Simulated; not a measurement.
Relaxing Ba₃W

Level of theory: DFT PBE, scalar-relativistic, plane waves, PAW. Cutoff 420 eV, Γ-centred k mesh, Gaussian smearing, no spin polarisation in the final step.

The start puts Ba₃W on the Cu3Au (L1_2) structure type (Pm-3m, No. 221), with W in place of Au, Ba in place of Cu, at a guessed volume.

```xyz
4
Lattice="5.0143 0.0000 0.0000 0.0000 5.0143 0.0000 0.0000 0.0000 5.0143" Properties=species:S:1:pos:R:3 pbc="T T T"
Ba    0.0000    2.5071    2.5071
Ba    2.5071    0.0000    2.5071
Ba    2.5071    2.5071    0.0000
W     0.0000    0.0000    0.0000
```

Cell and atoms relax at zero pressure; the relaxation can't lower the symmetry of the start.

The zero of energy is the elements' standard structures at the same level; no fitted shifts are applied.

(1) Describe the relaxed structure.

(2) What are its volume, energy, density and gap?

Answers

(1) It keeps Pm-3m (No. 221). The result has the Cu3Au (L1_2) structure. Conventional cell: a = 5.274 Å. Ba has 4 W at 3.73 Å and 8 Ba at 3.73 Å; around W lie 12 Ba at 3.73 Å.

```xyz
4
Lattice="5.2741 0.0000 0.0000 0.0000 5.2741 0.0000 0.0000 0.0000 5.2741" Properties=species:S:1:pos:R:3 pbc="T T T"
Ba    0.0000    2.6370    2.6370
Ba    2.6370    0.0000    2.6370
Ba    2.6370    2.6370    0.0000
W     0.0000    0.0000    0.0000
```

(2) The volume per atom is 36.68 Å³. The density is 6.74 g/cm³ and the energy over the elements is 1.26 eV/atom. The gap on the 10×10×10 mesh is 0 eV (a metal).

The final run used a 10×10×10 mesh on its 4-atom cell and 0.10 eV smearing. For metals, differences of a few meV/atom aren't resolved. Spin–orbit coupling is left out. A later test with randomly moved atoms came back to it.

Cost: 5 runs of about 5.3 core-minutes in all, on Arm Neoverse V1 (shared hosts).